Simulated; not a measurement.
Theory: DFT PBE, scalar-relativistic, plane waves, PAW. Settings: cutoff 420 eV, Γ-centred meshes spaced at most about 0.3 Å⁻¹ (2π included), Gaussian smearing. No spin polarisation.

These are static total energies at zero pressure.

Two relaxed structures of Sn₃GeO₈:

A.

```cif
data_structure
_symmetry_space_group_name_H-M 'R-3:H'
_symmetry_Int_Tables_number 148
_cell_length_a 7.0964
_cell_length_b 7.0964
_cell_length_c 8.9640
_cell_angle_alpha 90.000
_cell_angle_beta 90.000
_cell_angle_gamma 120.000
_cell_volume 390.94
loop_
_atom_site_label
_atom_site_type_symbol
_atom_site_symmetry_multiplicity
_atom_site_Wyckoff_symbol
_atom_site_fract_x
_atom_site_fract_y
_atom_site_fract_z
_atom_site_occupancy
Sn1 Sn 9 e 0.50000 0.50000 0.00000 1
Ge1 Ge 3 a 0.00000 0.00000 0.00000 1
O1 O 6 c 0.33333 0.66667 0.01828 1
O2 O 18 f 0.92610 0.38507 0.22334 1
```

B.

```cif
data_structure
_symmetry_space_group_name_H-M 'P2'
_symmetry_Int_Tables_number 3
_cell_length_a 4.6934
_cell_length_b 5.7200
_cell_length_c 5.1898
_cell_angle_alpha 90.000
_cell_angle_beta 91.277
_cell_angle_gamma 90.000
_cell_volume 139.29
loop_
_atom_site_label
_atom_site_type_symbol
_atom_site_symmetry_multiplicity
_atom_site_Wyckoff_symbol
_atom_site_fract_x
_atom_site_fract_y
_atom_site_fract_z
_atom_site_occupancy
Sn1 Sn 1 b 0.00000 0.17487 0.50000 1
Sn2 Sn 1 d 0.50000 0.65802 0.50000 1
Sn3 Sn 1 a 0.00000 0.83456 0.00000 1
Ge1 Ge 1 c 0.50000 0.33968 0.00000 1
O1 O 2 e 0.72275 0.38852 0.69339 1
O2 O 2 e 0.24851 0.11933 0.83843 1
O3 O 2 e 0.72634 0.59582 0.16701 1
O4 O 2 e 0.22397 0.89277 0.33522 1
```

Problem. Which would you expect to be lower, and how large is the difference?

Solution. B is lower, by 93 meV/atom. A has Sn and Ge ordered on pyrite sites, space group R-3 (No. 148), 10.9 Å³/atom and a gap of 0.60 eV on its mesh; B has space group P2 (No. 3), 11.6 Å³/atom and a gap of 0.99 eV. Counting O atoms around Ge and Sn (those within 1.25 times the shortest such distance or 1.15 times the sum of covalent radii), A and B both have Sn 6, Ge 6. The lower one is the more open, so pressure narrows the difference. Both come from invented guesses. Shaken at random and relaxed again, A came back. Shaken at random and relaxed again, B came back. Checks on A: no imaginary mode at Γ (other wave vectors untested). Checks on B: phonons real on a 2×1×1 q mesh, imaginary between its points (to 7i cm⁻¹, which can come from the interpolation).

Kohn–Sham gaps at this level usually fall short of measured ones.

Both structures offer six-fold Sn and Ge, so the 93 meV/atom in favour of B can't be put down to a gain in coordination number. It more likely reflects how the octahedra are packed. The cell and cation positions of B match an ordered α-PbO₂ type, with edge-sharing chains, whereas the denser pyrite-type arrangement of A probably pays for its compactness in distorted octahedra and closer O–O repulsion. Despite the pyrite label, the oxygens in A are too far apart to form peroxide pairs, and both phases are best read as Sn(IV)/Ge(IV) oxides. The order agrees with the behaviour of SnO₂, whose pyrite-type form belongs to higher pressures than its α-PbO₂-type form.

In such d¹⁰ oxides the gap separates O 2p states from a dispersive band of cation s and O character; the smaller gap of A may come from band broadening in the denser packing. Rutile, the ambient structure of SnO₂, is not among the candidates, so B is only the better of two, not an established ground state.
